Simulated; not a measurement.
Elements on the sites of an ideal wurtzite lattice, at a guessed lattice constant:

```yaml
crystal:
  lattice:
    - [0.00000, 0.00000, 6.16392]
    - [0.00000, 6.59026, 0.00000]
    - [-9.51222, -3.29513, 0.00000]
  atoms:
    - { symbol: Be, position: [0.00000, 0.73333, 0.80000] }
    - { symbol: Be, position: [0.50000, 0.26667, 0.20000] }
    - { symbol: O, position: [0.37800, 0.73333, 0.80000] }
    - { symbol: O, position: [0.37800, 0.53333, 0.40000] }
    - { symbol: O, position: [0.37800, 0.13333, 0.60000] }
    - { symbol: O, position: [0.37800, 0.33333, 0.00000] }
    - { symbol: O, position: [0.87800, 0.46667, 0.60000] }
    - { symbol: Mg, position: [0.00000, 0.53333, 0.40000] }
    - { symbol: Mg, position: [0.00000, 0.13333, 0.60000] }
    - { symbol: Mg, position: [0.50000, 0.46667, 0.60000] }
    - { symbol: Mg, position: [0.50000, 0.66667, 0.00000] }
    - { symbol: Zn, position: [0.00000, 0.33333, 0.00000] }
    - { symbol: Cd, position: [0.00000, 0.93333, 0.20000] }
    - { symbol: Cd, position: [0.50000, 0.86667, 0.40000] }
    - { symbol: Cd, position: [0.50000, 0.06667, 0.80000] }
    - { symbol: Te, position: [0.37800, 0.93333, 0.20000] }
    - { symbol: Te, position: [0.87800, 0.26667, 0.20000] }
    - { symbol: Te, position: [0.87800, 0.86667, 0.40000] }
    - { symbol: Te, position: [0.87800, 0.06667, 0.80000] }
    - { symbol: Te, position: [0.87800, 0.66667, 0.00000] }
```

Cell and atoms were relaxed without symmetry on coarser meshes and computed once more. The calculation used an electronic-structure code, DFT PBE, scalar-relativistic, plane waves, PAW.

Settings: cutoff 420 eV, Γ-centred mesh 6×5×4 on the computed 20-atom cell, Gaussian smearing of 0.02 eV; no spin polarisation.

The relaxation ran on 2×2×1 (shifted) and then 3×3×2 k points with a smearing of 0.1 eV, from sites shaken by 0.02 Å.

Question: What does the relaxation give?

Answer: A volume of 22.36 Å³/atom and a gap on the mesh of 0.35 eV. It lies 1.20 eV/atom below the elements' standard states (static lattices, no corrections for gases). The atoms leave their sites by 0.86 Å (root mean square) and 1.45 Å at most, and the cell stretches by up to 10.7 % at fixed volume, so the lattice hasn't survived.

```xyz
20
Lattice="0.3151 -0.0593 5.8623 -0.0328 7.0894 -0.0635 -10.7685 -3.4978 -0.4494" Properties=species:S:1:pos:R:3 pbc="T T T"
Be   -7.9524    1.7483   -0.1745
Be   -0.8276    1.4470    2.7947
O    -8.1306    1.1079    1.2169
O    -5.4906    2.4142    1.8621
O    -6.5336   -0.8341    2.2290
O   -10.6224   -1.0742    1.7406
O    -6.3381    1.2347    4.9179
Mg   -5.1762    2.3498   -0.0343
Mg   -6.8742   -0.4171    0.3122
Mg   -6.5768    1.1159    2.8301
Mg  -10.0503    0.8767    1.5974
Zn   -0.0115    2.0156    0.2027
Cd   -1.6562    5.8832    5.0053
Cd   -5.3097    4.4478    2.5095
Cd   -8.5383   -1.4931    2.9102
Te   -1.3725    6.2428    2.0255
Te   -2.0093    1.6703    4.9059
Te   -4.3479    4.9783    5.1193
Te   -8.1900    4.2594    5.3006
Te   -9.7681    0.8658    4.4474
```

Spin-orbit coupling is left out, which matters for the bands of heavy elements. The gap is read on a mesh, which can miss the band edges, so it can be too wide.

Cost: 2 runs of about 22 core-minutes in all (earlier runs that led there not counted), on Arm Neoverse V2 (shared hosts).